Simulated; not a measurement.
# SnF4: rattling a relaxed structure

It was reached by relaxing an invented guess, and it needn't be the stable form of this composition.

Computed with DFT PBE, scalar-relativistic, plane waves, PAW. Settings: cutoff 420 eV, Γ-centred mesh 6×6×8 on the computed 5-atom cell, Gaussian smearing of 0.02 eV; no spin polarisation.

The cell below (5 atoms, space group Cmmm (No. 65)) is relaxed within its symmetry.

```xyz
5
Lattice="3.1922 -3.8674 0.0000 3.1922 3.8674 0.0000 0.0000 0.0000 3.3340" Properties=species:S:1:pos:R:3 pbc="T T T"
Sn    0.0000    0.0000    0.0000
F     5.1031    0.0000    1.6670
F     1.2813    0.0000    1.6670
F     3.1922   -1.9594    0.0000
F     3.1922    1.9594    0.0000
```

For the test a repeat of it with 10 atoms (edges 3.33, 5.01, 10.03 Å) was strained at random (σ = 1.5 % a component), the atoms were moved at random (σ = 0.10 Å), and all was relaxed again on a coarse 4×4×2 mesh (in the run’s order of axes) with 0.10 eV smearing, with no symmetry imposed.

Weakly bound directions are ill-defined at this level, which has no dispersion term.

Q: What happens?

A: It returns, within 1 meV/atom of the unmoved cell on that mesh and with the same symmetry when read at 0.1 Å (P-1 at 0.01 Å, so small strains and shifts remain). So it is stable against the distortions that fit this cell and that this random move excites. Modes that don't fit the cell aren't tested.

Wall time of the runs, where recorded: PBE single point (10 atoms), 9.5 s; PBE cell relaxation (2 runs, 5 to 10 atoms), 1.9 to 2.2 min each. They ran on one thread of Arm Neoverse V1. Launch command: `dft run input.yaml --threads 1 --pin off --max-ram 2560MiB --backend cpu --events-out ev --progress --plain --runs-dir out`. This isn't a like-for-like benchmark. The hosts were shared, and the program was a development build.
